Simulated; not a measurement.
Relaxing nickel (omega (AlB2-type))

All numbers below come from DFT, PBEsol, plane waves (420 eV) with PAW, scalar-relativistic. The PAW files were generated under PBE, with cores re-solved for the functional.

k-point mesh 9×9×13, Fermi-Dirac smearing 0.05 eV, starting moments 0.80 ×3 μB. Cell and atoms relax.

Starting structure:

```
CELL_PARAMETERS angstrom
3.95407 0.00000 0.00000
-1.97704 3.42433 0.00000
0.00000 0.00000 2.42385
ATOMIC_POSITIONS crystal
Ni 0.00000 0.00000 0.00000
Ni 0.33333 0.66667 0.50000
Ni 0.66667 0.33333 0.50000
```

Q: What cell does the relaxation end in?

A: P6/mmm (spin ignored) with a = 3.928 Å, c = 2.379 Å (c/a = 0.606); 10.59 Å³ per atom against 10.94 at the start (-3.2 %).

Q: How much energy does the relaxation gain?

A: 8.2 meV per atom.

Path of the relaxation (the plane waves are chosen anew near the end, which can shift the energy a little):

| step | E − E(final) (meV/atom) | V (Å³/atom) | P (GPa) | max force (eV/Å) |
| --- | --- | --- | --- | --- |
| 0 | 8.17 | 10.940 | -6.41 | 0.000 |
| 1 | 1.92 | 10.757 | -3.18 | 0.000 |
| 2 | -0.13 | 10.579 | 0.29 | 0.000 |
| 3 | -0.14 | 10.593 | -0.01 | 0.000 |
| 4 | 0.00 | 10.593 | 0.01 | 0.000 |

Q: Which magnetic state does it end in?

A: ferromagnetic, net 0.63 μB per atom; moments 0.68 ×2, 0.63 μB.

Run time: the PBEsol relaxation behind this (3 atoms in its input) took 26 s (wall time) on 2 threads (processor not recorded). The program was a development build.
